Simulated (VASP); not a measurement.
# Li: refit of a machine-learned force field, by ML_MODE

Li, P2_13 (no. 198), 32 atoms in the cell. LDA, machine-learned force field (refit); PAW potentials Li (LDA set).

| ML_MODE | Force error on the training data (meV/Å) | Energy error on the training data (meV/atom) | Training structures | Local reference configurations | Time (s) |
|---|---|---|---|---|---|
| refit | 16.2 | 2.295 | 293 | 1028 | 9.5 |
| refitbayesian | 16.0 | 2.300 | 293 | 1028 | 6.6 |

Limits: The training data hold the solid, its melting and the hot liquid, so the errors aren't those of the crystal alone; the errors are on the data that the field was fitted to, not on fresh structures.

## Input of the first row

INCAR:
```
ML_LMLFF = T
ML_MODE = refit
LWAVE = F
LCHARG = F
```

KPOINTS:
```
k-points
0
Gamma
  1 1 1
```

POSCAR:
```
Li
1.0
    8.9088806666      0.0000000000      0.0000000000
    0.0000000000      8.9088806666      0.0000000000
    0.0000000000      0.0000000000      8.9088806666
Li
32
Direct
    0.3127160000      0.4372840000      0.0627160000
    0.3127160000      0.4372840000      0.5627160000
    0.3127160000      0.9372840000      0.0627160000
    0.3127160000      0.9372840000      0.5627160000
    0.8127160000      0.4372840000      0.0627160000
    0.8127160000      0.4372840000      0.5627160000
    0.8127160000      0.9372840000      0.0627160000
    0.8127160000      0.9372840000      0.5627160000
    0.0627160000      0.3127160000      0.4372840000
    0.0627160000      0.3127160000      0.9372840000
    0.0627160000      0.8127160000      0.4372840000
    0.0627160000      0.8127160000      0.9372840000
    0.5627160000      0.3127160000      0.4372840000
    0.5627160000      0.3127160000      0.9372840000
    0.5627160000      0.8127160000      0.4372840000
    0.5627160000      0.8127160000      0.9372840000
    0.1872840000      0.1872840000      0.1872840000
    0.1872840000      0.1872840000      0.6872840000
    0.1872840000      0.6872840000      0.1872840000
    0.1872840000      0.6872840000      0.6872840000
    0.6872840000      0.1872840000      0.1872840000
    0.6872840000      0.1872840000      0.6872840000
    0.6872840000      0.6872840000      0.1872840000
    0.6872840000      0.6872840000      0.6872840000
    0.4372840000      0.0627160000      0.3127160000
    0.4372840000      0.0627160000      0.8127160000
    0.4372840000      0.5627160000      0.3127160000
    0.4372840000      0.5627160000      0.8127160000
    0.9372840000      0.0627160000      0.3127160000
    0.9372840000      0.0627160000      0.8127160000
    0.9372840000      0.5627160000      0.3127160000
    0.9372840000      0.5627160000      0.8127160000
```

Commands:
```
cat potpaw_LDA.64/Li/POTCAR > POTCAR
cp ../ML_AB.train ML_AB
mpirun -np 8 vasp_gam > vasp.out
cp ML_FFN ../ML_FF.fit
```

Changes of the last row against the first:
```
- ML_MODE = refit
+ ML_MODE = refitbayesian
- cp ML_FFN ../ML_FF.fit
+ cp ML_FFN ../ML_FF.train2
```

VASP 6.6.1 took 9.5 s on 8 cores (Intel Xeon 6975P-C (Granite Rapids)), a shared host.
